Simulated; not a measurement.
# SiO₂ (P-3m1) at 2 levels of theory

One geometry, relaxed with PBE+D3(BJ); plane waves with PAW potentials, scalar-relativistic. No spin polarisation. Gaps are the least over mesh and band path; pressure is positive in compression, and isn't given for hybrids.

```
Si O
1.0
     2.68651    0.00000    0.00000
    -1.34325    2.32658    0.00000
     0.00000    0.00000    4.60007
Si O
1 2
Cartesian
  0.0000 0.0000 0.0000
  1.3433 0.7755 0.9156
  0.0000 1.5511 3.6845
```

```csv
level,cutoff (eV),k mesh,gap (eV),pressure (GPa)
PBE+D3(BJ),420,12×12×6,6.15,0.0
```

Q: What comes out on the same cell with HSE06?

A:
```json
{"level": "HSE06", "cutoff (eV)": "420", "k mesh": "6×6×4", "gap (eV)": "8.13", "pressure (GPa)": "-"}
```

The cell holds layers, chains or molecules whose binding is poorly described in rows without D3.

The cell was found from a structure generator's guess, not taken from experiment.

Time and hardware: 3 of the runs behind this (inputs of 3 atoms) took 7.7 to 69 s of wall time each, on one thread of Intel Xeon 6975P-C (Granite Rapids). The hosts were shared, so the times are rough. The program was a development build.
